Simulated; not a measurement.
Geometry optimisation: input, command and trajectory.

```yaml
crystal:
  lattice:
    - [5.7219824596, 0.0, 0.0]
    - [-2.8609912297, 4.95538217, 0.0]
    - [0.0, 0.0, 4.3907551969]
  atoms:
    - { symbol: Ti, position: [0.0, 0.0, 0.0] }
    - { symbol: Tl, position: [0.3333333333, 0.6666666667, 0.0] }
    - { symbol: Tl, position: [0.6666666667, 0.3333333333, 0.0] }
    - { symbol: P, position: [0.5, 0.0, 0.5] }
    - { symbol: P, position: [0.5, 0.5, 0.5] }
    - { symbol: P, position: [0.0, 0.5, 0.5] }
basis:
  ecutwfc: 420
kpoints:
  mp_grid: { grid: [6, 6, 4] }
hamiltonian:
  xc: pbe
scf:
  occupations: { method: gaussian, width: 0.1 }
  lower_state_search: "off"
output:
  forces: true
  stress: true
  eigenvalues: true
relax:
  adjacent_minimum: "off"
  f_tol: 0.04
  max_steps: 70
  cell: { stress_tol: 0.4 }
```

```bash
dft run input.yaml --threads 1 --pin off --max-ram 2560MiB --backend cpu --events-out ev --progress --plain --runs-dir out
```

These are results of DFT PBE, scalar-relativistic, plane waves, PAW, not measurements.

Of 10 frames 9 are shown, positions in Å and forces in eV/Å; the SCF threshold varies from step to step. Steps run on the plane waves of an earlier cell, with a Pulay correction in the pressure. The basis is chosen afresh for the last frame, the zero of the energies, and at times for earlier ones too; energy and pressure can step there, also at an unchanged geometry. Here that happened at step 7 (-9 meV/atom, 0.6 GPa); frames between the last choice of the basis and such a step carry an error that grows, as the cell changes, to that size.

```xyz
6
Lattice="5.7220 0.0000 0.0000 -2.8610 4.9554 0.0000 0.0000 0.0000 4.3908" Properties=species:S:1:pos:R:3:forces:R:3 pbc="T T T" step=1 free_energy_over_end_meV_per_atom=277.99 pressure_GPa=7.11
Ti    0.0000    0.0000    0.0000    0.0000    0.0000    0.0000
Tl    0.0000    3.3036    0.0000    0.0000    0.0000    0.0000
Tl    2.8610    1.6518    0.0000    0.0000    0.0000    0.0000
P     2.8610    0.0000    2.1954    0.0000    0.0000    0.0000
P     1.4305    2.4777    2.1954    0.0000    0.0000    0.0000
P    -1.4305    2.4777    2.1954    0.0000    0.0000    0.0000
6
Lattice="5.7451 0.0000 0.0000 -2.8725 4.9754 0.0000 0.0000 0.0000 4.6061" Properties=species:S:1:pos:R:3:forces:R:3 pbc="T T T" step=2 free_energy_over_end_meV_per_atom=191.04 pressure_GPa=2.01
Ti    0.0000    0.0000    0.0000    0.0000    0.0000    0.0000
Tl    0.0000    3.3169    0.0000    0.0000    0.0000    0.0000
Tl    2.8725    1.6585    0.0000    0.0000    0.0000    0.0000
P     2.8725    0.0000    2.3030    0.0000    0.0000    0.0000
P     1.4363    2.4877    2.3030    0.0000    0.0000    0.0000
P    -1.4363    2.4877    2.3030    0.0000    0.0000    0.0000
6
Lattice="5.6658 0.0000 0.0000 -2.8329 4.9067 0.0000 0.0000 0.0000 4.8201" Properties=species:S:1:pos:R:3:forces:R:3 pbc="T T T" step=3 free_energy_over_end_meV_per_atom=117.18 pressure_GPa=-0.27
Ti    0.0000    0.0000    0.0000    0.0000    0.0000    0.0000
Tl    0.0000    3.2712    0.0000    0.0000    0.0000    0.0000
Tl    2.8329    1.6356    0.0000    0.0000    0.0000    0.0000
P     2.8329    0.0000    2.4101    0.0000    0.0000    0.0000
P     1.4164    2.4534    2.4101    0.0000    0.0000    0.0000
P    -1.4164    2.4534    2.4101    0.0000    0.0000    0.0000
6
Lattice="5.5123 0.0000 0.0000 -2.7561 4.7738 0.0000 0.0000 0.0000 5.0343" Properties=species:S:1:pos:R:3:forces:R:3 pbc="T T T" step=4 free_energy_over_end_meV_per_atom=48.27 pressure_GPa=-0.75
Ti    0.0000    0.0000    0.0000    0.0000    0.0000    0.0000
Tl    0.0000    3.1825    0.0000    0.0000    0.0000    0.0000
Tl    2.7561    1.5913    0.0000    0.0000    0.0000    0.0000
P     2.7561    0.0000    2.5172    0.0000    0.0000    0.0000
P     1.3781    2.3869    2.5172    0.0000    0.0000    0.0000
P    -1.3781    2.3869    2.5172    0.0000    0.0000    0.0000
6
Lattice="5.3282 0.0000 0.0000 -2.6641 4.6144 0.0000 0.0000 0.0000 5.2463" Properties=species:S:1:pos:R:3:forces:R:3 pbc="T T T" step=5 free_energy_over_end_meV_per_atom=11.52 pressure_GPa=0.44
Ti    0.0000    0.0000    0.0000    0.0000    0.0000    0.0000
Tl    0.0000    3.0762    0.0000    0.0000    0.0000    0.0000
Tl    2.6641    1.5381    0.0000    0.0000    0.0000    0.0000
P     2.6641    0.0000    2.6231    0.0000    0.0000    0.0000
P     1.3321    2.3072    2.6231    0.0000    0.0000    0.0000
P    -1.3321    2.3072    2.6231    0.0000    0.0000    0.0000
6
Lattice="5.3181 0.0000 0.0000 -2.6590 4.6056 0.0000 0.0000 0.0000 5.3025" Properties=species:S:1:pos:R:3:forces:R:3 pbc="T T T" step=6 free_energy_over_end_meV_per_atom=10.57 pressure_GPa=-0.07
Ti    0.0000    0.0000    0.0000    0.0000    0.0000    0.0000
Tl    0.0000    3.0704    0.0000    0.0000    0.0000    0.0000
Tl    2.6590    1.5352    0.0000    0.0000    0.0000    0.0000
P     2.6590    0.0000    2.6512    0.0000    0.0000    0.0000
P     1.3295    2.3028    2.6512    0.0000    0.0000    0.0000
P    -1.3295    2.3028    2.6512    0.0000    0.0000    0.0000
6
Lattice="5.3181 0.0000 0.0000 -2.6590 4.6056 0.0000 0.0000 0.0000 5.3025" Properties=species:S:1:pos:R:3:forces:R:3 pbc="T T T" step=7 free_energy_over_end_meV_per_atom=1.72 pressure_GPa=0.52
Ti    0.0000    0.0000    0.0000    0.0000    0.0000    0.0000
Tl    0.0000    3.0704    0.0000    0.0000    0.0000    0.0000
Tl    2.6590    1.5352    0.0000    0.0000    0.0000    0.0000
P     2.6590    0.0000    2.6512    0.0000    0.0000    0.0000
P     1.3295    2.3028    2.6512    0.0000    0.0000    0.0000
P    -1.3295    2.3028    2.6512    0.0000    0.0000    0.0000
6
Lattice="5.3072 0.0000 0.0000 -2.6536 4.5962 0.0000 0.0000 0.0000 5.3659" Properties=species:S:1:pos:R:3:forces:R:3 pbc="T T T" step=8 free_energy_over_end_meV_per_atom=0.17 pressure_GPa=0.12
Ti    0.0000    0.0000    0.0000    0.0000    0.0000    0.0000
Tl    0.0000    3.0641    0.0000    0.0000    0.0000    0.0000
Tl    2.6536    1.5321    0.0000    0.0000    0.0000    0.0000
P     2.6536    0.0000    2.6830    0.0000    0.0000    0.0000
P     1.3268    2.2981    2.6830    0.0000    0.0000    0.0000
P    -1.3268    2.2981    2.6830    0.0000    0.0000    0.0000
6
Lattice="5.3013 0.0000 0.0000 -2.6506 4.5910 0.0000 0.0000 0.0000 5.3989" Properties=species:S:1:pos:R:3:forces:R:3 pbc="T T T" step=10 free_energy_over_end_meV_per_atom=0.00 pressure_GPa=-0.06
Ti    0.0000    0.0000    0.0000    0.0000    0.0000    0.0000
Tl    0.0000    3.0607    0.0000    0.0000    0.0000    0.0000
Tl    2.6506    1.5303    0.0000    0.0000    0.0000    0.0000
P     2.6506    0.0000    2.6995    0.0000    0.0000    0.0000
P     1.3253    2.2955    2.6995    0.0000    0.0000    0.0000
P    -1.3253    2.2955    2.6995    0.0000    0.0000    0.0000
```

The start puts this composition into another compound's structure type, which needn't suit it. At the end the space group is P6/mmm (tolerance 0.05 Å).

Time: 58 s on 1 thread of Intel(R) Xeon(R) Platinum 8259CL CPU @ 2.50GHz (Skylake/Cascade Lake) (shared host), peak memory 0.5 GiB.

The k mesh is coarse. Spin–orbit coupling is left out, which can shift energies with elements as heavy as these. Spin polarisation was left out, and a magnetic state may lie lower.